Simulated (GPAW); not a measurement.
The system is ZrC.

```
Zr C
1.0
     0.00000    2.54552    2.54552
     2.54552    0.00000    2.54552
     2.54552    2.54552    0.00000
Zr C
1 1
Direct
  0.50000 0.50000 0.50000
  0.75000 0.75000 0.75000
```

The cell was built by a generator and needn't be a form met in nature.

* Program: GPAW 26.7.0
* Task: relaxation of cell and atoms
* Functional: BLYP
* Potentials or basis: PAW data sets generated in the run's folder for this functional
* Cutoff: 800 eV
* Basis: pw
* k mesh: 8 × 8 × 8
* Occupations: fermi-dirac, width 0.05 eV
* Spin: no spin polarisation

At the start: pressure 3.1 GPa; volume 16.49 Å³/atom.

**Question.** How do energy, volume and symmetry change on relaxing?

**Answer.** Over 3 steps the energy falls by 3.8 meV/atom and the volume is 16.85 Å³/atom (+2.2 %); space group F-43m (No. 216, to 0.05 Å).

The path:
```
step  energy change (eV)  largest force (eV/Å)  pressure (GPa)  volume (Å³)
   1              0.0000                0.0000            3.12        32.99
   2             -0.0039                0.0000            2.11        33.22
   3             -0.0077                0.0000            0.04        33.71
```

Final structure:
```yaml
crystal:
  lattice:
    - [0.00000, 2.56384, 2.56384]
    - [2.56384, 0.00000, 2.56384]
    - [2.56384, 2.56384, 0.00000]
  atoms:
    - { symbol: Zr, position: [0.50000, 0.50000, 0.50000] }
    - { symbol: C, position: [0.75000, 0.75000, 0.75000] }
```

Caveat: the real-space grid changes only in steps as the cell moves.

Run time: the BLYP cell relaxation behind this (2 atoms in its input) needed 45 s of wall time on one thread of Arm Neoverse V1. The host was shared, so the time is rough.
